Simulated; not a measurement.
**6 guesses for Hf3H and where they end**

All numbers below come from DFT PBE, scalar-relativistic, plane waves, PAW. All cells share a 420 eV cutoff and Γ-centred k meshes spaced about 0.3 Å⁻¹ or finer (0.25 for metals, 2π included). No spin polarisation in the final relaxations.

Each guess was relaxed in cell and atoms at zero pressure, within the symmetry of its start. These are static total energies at zero pressure. Coordination counts Hf atoms around H (those within 1.25 times the shortest such distance or 1.15 times the sum of covalent radii).

| guess | made from | start group | V start (Å³/atom) | end group | V end (Å³/atom) | coordination at the end | gap on mesh (eV) | E over the lowest end (meV/atom) |
| --- | --- | --- | --- | --- | --- | --- | --- | --- |
| 1 | a cell proposed by chemical analogy | P-3m1 | 15.9 | P-3m1 | 17.2 | H 6 | 0 | 49 |
| 2 | a cell proposed by chemical analogy | P-3m1 | 15.9 | P-3m1 | 17.5 | H 4 | 0 | 0 |
| 3 | Tl3Bi type | P-6m2 | 16.2 | P-6m2 | 17.3 | H 6 | 0 | 137 |
| 4 | a cell proposed by chemical analogy | P-3m1 | 15.9 | ? | ? | ? | ? | ? |
| 5 | a cell proposed by chemical analogy | Pnma | 15.9 | Pnma | 17.7 | H 4 | 0 | 6 |
| 6 | a cell proposed by chemical analogy | P6_322 | 15.9 | P6_322 | 17.3 | H 6 | 0 | 76 |

Guess 4 as it starts:

```yaml
crystal:
  lattice:
    - [3.14000, 0.00000, 0.00000]
    - [-1.57000, 2.71932, 0.00000]
    - [0.00000, 0.00000, 14.88000]
  atoms:
    - { symbol: Hf, position: [0.33333, 0.66667, 0.08333] }
    - { symbol: Hf, position: [0.66667, 0.33333, 0.25000] }
    - { symbol: Hf, position: [0.66667, 0.33333, 0.91667] }
    - { symbol: Hf, position: [0.33333, 0.66667, 0.75000] }
    - { symbol: Hf, position: [0.33333, 0.66667, 0.41667] }
    - { symbol: Hf, position: [0.66667, 0.33333, 0.58333] }
    - { symbol: H, position: [0.33333, 0.66667, 0.20833] }
    - { symbol: H, position: [0.66667, 0.33333, 0.79167] }
```

Question: Predict the end of this guess and its energy over the lowest end.

Answer: It ends in space group P-3m1 (No. 164), with a = 3.215 Å, c = 15.811 Å, 17.7 Å³/atom and no gap; its coordination is H 4. It lies 35 meV/atom over the lowest end, above guess 5 and below guess 1. Counting Hf atoms around H, this end and the lowest (guess 2) both have H 4.

```cif
data_structure
_symmetry_space_group_name_H-M 'P-3m1'
_symmetry_Int_Tables_number 164
_cell_length_a 3.2148
_cell_length_b 3.2148
_cell_length_c 15.8110
_cell_angle_alpha 90.000
_cell_angle_beta 90.000
_cell_angle_gamma 120.000
_cell_volume 141.51
loop_
_atom_site_label
_atom_site_type_symbol
_atom_site_symmetry_multiplicity
_atom_site_Wyckoff_symbol
_atom_site_fract_x
_atom_site_fract_y
_atom_site_fract_z
_atom_site_occupancy
Hf1 Hf 2 d 0.33333 0.66667 0.07849 1
Hf2 Hf 2 d 0.66667 0.33333 0.25913 1
Hf3 Hf 2 d 0.33333 0.66667 0.41947 1
H1 H 2 d 0.33333 0.66667 0.20703 1
```

Energies over the elements count from the elements' standard structures at the same level (H₂ as a molecule), with no fitted energy shifts.

Question: Is the lowest end bound against the elements?

Answer: Yes: its formation energy is −0.14 eV/atom. It lies below the elements, which doesn't yet make it stable against other compounds or structures.

The k mesh leaves some 4 meV/atom of noise in the energy of each metallic cell. These runs have no spin–orbit coupling, which can matter for Hf. A magnetic state wasn't ruled out in cells without spin, among them P-3m1 at 17.2 Å³/atom, P-6m2. With hydrogen, zero-point motion can shift formation energies by some tens of meV/atom. Cells relaxed within their symmetry can be saddle points. A lower structure may well exist outside this small set. Some types were kept out of the candidates beforehand, so the set may lack a known form.

Cost: 12 of the runs behind this (PBE cell relaxation; inputs of 4 to 16 atoms) needed 21 s to 25 min of wall time each (median 79 s), on one thread of Intel Xeon at 2.7 GHz. Launch command: `dft run input.yaml --threads 1 --pin off --max-ram 2560MiB --backend cpu --events-out ev --progress --plain --runs-dir out`. The hosts were shared, so the times are rough. The program was a development build.
